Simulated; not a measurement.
The calculation used DFT PBE, scalar-relativistic, plane waves, PAW. Settings: cutoff 420 eV, Γ-centred meshes spaced at most about 0.3 Å⁻¹, and about 0.25 Å⁻¹ or finer for metals (2π included), Gaussian smearing. Collinear spin in cells that started with moments and kept them past the coarse steps, no spin elsewhere.

These are static total energies at zero pressure. All come from trial cells, and lower structures may exist.

Question: Order these relaxed structures of Al₄FeCo₃ by energy, lowest first, with the energy over the lowest of them.
A.

```xyz
8
Lattice="-2.8542 2.8542 2.8542 2.8542 -2.8542 2.8542 2.8542 2.8542 -2.8542" Properties=species:S:1:pos:R:3 pbc="T T T"
Al    1.4271   -1.4271    1.4271
Al    1.4271    1.4271    1.4271
Al    1.4271    1.4271   -1.4271
Al   -1.4271    1.4271    1.4271
Fe    0.0000    0.0000    0.0000
Co    0.0000    2.8542    0.0000
Co    0.0000    0.0000    2.8542
Co    2.8542    0.0000    0.0000
```

B.

```xyz
8
Lattice="2.8545 0.0000 0.0000 0.0000 2.8545 0.0000 0.0000 0.0000 11.4375" Properties=species:S:1:pos:R:3 pbc="T T T"
Al    0.0000    0.0000   10.0036
Al    0.0000    0.0000    1.4339
Al    0.0000    0.0000    4.3052
Al    0.0000    0.0000    7.1323
Fe    1.4273    1.4273    5.7188
Co    1.4273    1.4273    0.0000
Co    1.4273    1.4273    2.8406
Co    1.4273    1.4273    8.5969
```

Answer: A (0 meV/atom), B (13 meV/atom). Forms: A Im-3m, no spin; B P4/mmm, moments up to 0.4 μB. Counting all near atoms (those within 1.25 times the shortest distance at each site; a plus sign parts nearer from farther groups): A has Al 8+6, Fe 8+6, Co 8+6; B has Al 8+6, Fe 8+6, Co 8+6.

For metals, differences of a few meV/atom aren't resolved. Another magnetic order may lie lower. Trial moments died out on the coarse mesh in Im-3m; another magnetic start might hold. With atoms moved at random, Im-3m came back. Other cells relaxed within their symmetry can be saddle points. Some candidate types were left out of the draw beforehand, so a known form may be missing.

Wall times with 8 atoms in the input, where recorded: PBE single point, 20 s; PBE cell relaxation (2 runs), 64 s to 9.3 min each. They ran on one thread of Intel Xeon Platinum 8259CL (Skylake/Cascade Lake). Launch command: `dft run input.yaml --threads 1 --pin off --max-ram 2560MiB --backend cpu --events-out ev --progress --plain --runs-dir out`. This isn't a like-for-like benchmark. The hosts were shared, and the program was a development build.
